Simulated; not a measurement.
The calculation used an electronic-structure code, DFT PBE, scalar-relativistic, plane waves, PAW. All cells share a 420 eV cutoff and Γ-centred k meshes spaced at most about 0.3 Å⁻¹ (about 0.25 or finer for metals, 2π included). No spin polarisation.

Formation energies are uncorrected and refer to the elements' standard structures at the same level.

All energies are static (0 K, no zero-point motion). The k mesh leaves some 4 meV/atom of noise in the energy of each metallic cell. Kohn–Sham gaps at this level usually fall short of measured ones. The zero gap of In3GaAs4 P-43m, InAs F-43m may come from the functional, which often closes small gaps. The reference form of As is held partly by dispersion forces, which this level lacks.

The competitors are the elements and 9 reference phases of this chemical system (from databases or known types, among them Ga3As, GaAs, In2GaAs3, In3As, In3Ga, InAs, InGa, InGa3), relaxed at the same level; other known phases may be missing.

Q: Find a crystal containing In, Ga and As that lies within 0.1 eV/atom of the hull of database phases or under it, and is metallic.

A: In3GaAs4, space group P-43m (No. 215), at -0.258 eV/atom against the elements, with no gap on its mesh. In has 4 As at 2.67 Å; Ga is surrounded by 4 As at 2.52 Å; As has 1 Ga at 2.52 Å and 3 In at 2.67 Å.

```
CELL_PARAMETERS angstrom
6.07716 0.00000 0.00000
0.00000 6.07716 0.00000
0.00000 0.00000 6.07716
ATOMIC_POSITIONS crystal
In 0.50000 0.00000 0.50000
In 0.00000 0.50000 0.50000
In 0.50000 0.50000 0.00000
Ga 0.00000 0.00000 0.00000
As 0.76012 0.76012 0.23988
As 0.76012 0.23988 0.76012
As 0.23988 0.76012 0.76012
As 0.23988 0.23988 0.23988
```

The lowest competing mixture:

```tsv
phase	space group	source	share of atoms	ΔE_f (eV/atom)
GaAs	F-43m (No. 216)	COD	0.2500	-0.352
InAs	F-43m (No. 216)	COD	0.7500	-0.244
```

The candidate lies 13 meV/atom above it (14 meV/atom from unrounded values). The candidate matches no cell in the subsets of the Crystallography Open Database and the Materials Project at hand. Such a margin is small enough for a metastable phase. Checks: no imaginary mode at Γ (other wave vectors untested). Other answers may fit too; this one was computed.
